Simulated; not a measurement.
Level of theory: DFT PBE, scalar-relativistic, plane waves, PAW. All cells share a 420 eV cutoff and Γ-centred k meshes spaced about 0.3 Å⁻¹ or finer (0.25 for metals, 2π included). No spin polarisation.

All energies are static (0 K, no zero-point motion).

Two relaxed structures of Cs₃Tl₃N₂:

A.

```
Cs Tl N
1.0
     4.00480    2.31217    6.41633
    -4.00480    2.31217    6.41633
     0.00000   -4.62435    6.41633
Cs Tl N
3 3 2
Direct
  0.50000 0.50000 0.00000
  0.00000 0.50000 0.50000
  0.50000 0.00000 0.50000
  0.00000 0.00000 0.50000
  0.50000 0.00000 0.00000
  0.00000 0.50000 0.00000
  0.47069 0.47069 0.47069
  0.52931 0.52931 0.52931
```

B.

```
Cs Tl N
1.0
     5.71133    0.00000    0.00000
     0.00000    5.84764    0.00000
     0.00000    0.00000   13.38869
Cs Tl N
3 3 2
Direct
  0.50000 0.50000 0.71730
  0.50000 0.50000 0.28270
  0.00000 0.50000 0.00000
  0.00000 0.50000 0.50000
  0.50000 0.00000 0.00000
  0.50000 0.00000 0.50000
  0.00000 0.00000 0.95649
  0.00000 0.00000 0.04351
```

Question: Which is lower in energy, and by how much?

Answer: A is lower, by 31 meV/atom. A has space group R-3m (No. 166), 44.6 Å³/atom and no gap on its mesh; B has space group Pmmm (No. 47), 55.9 Å³/atom and no gap. The shortest distance is 1.13 Å (N–N) in A and 1.17 Å (N–N) in B. A holds N–N pairs as short as in free N₂ molecules (shortest 1.13 Å); B holds N–N pairs (shortest 1.17 Å). The denser one is the lower, and pressure would at first widen the difference. Even the lower one lies +0.20 eV/atom against the reference forms of the elements (uncorrected), so neither is stable at this level. In A, Cs has 2 N at 3.51 Å, 4 Tl at 3.95 Å, 4 Cs at 4.00 Å and 2 N at 4.42 Å; Tl has 4 Cs at 3.95 Å, 4 Tl at 4.00 Å and 4 N at 4.04 Å; N has 1 N at 1.13 Å, 3 Cs at 3.51 Å, 6 Tl at 4.04 Å and 3 Cs at 4.42 Å. In B, around Cs on a site of symmetry mm2 lie 4 Tl at 4.08–4.12 Å and 2 Cs at 4.74 Å; Tl on its first site has 4 Cs at 4.08 Å and 4 Tl at 4.09 Å; around N lie 1 N at 1.17 Å, 2 Tl at 2.91 Å and 2 Cs at 2.98 Å; 3 more sites not described. Both come from trial cells of a structure search.

These runs have no spin–orbit coupling, which can matter for Tl. A magnetic state wasn't ruled out in cells without spin, among them Pmmm. A has imaginary phonons (to 43i cm⁻¹ on its k mesh, which matters in a metal), so it may be a saddle point. Other cells relaxed within their symmetry can be saddle points.

Wall times, where recorded: PBE cell relaxation (2 runs, 8 atoms), 3.5 to 6.1 min each on one thread; PBE phonon run, 9.6 min on 3 threads. They ran on Arm Neoverse V1. Launch command of the longest: `dft run input.yaml --threads 3 --pin off --max-ram 7680MiB --backend cpu --events-out ev --progress --plain --runs-dir out`. This isn't a like-for-like benchmark. The hosts were shared, and the program was a development build.
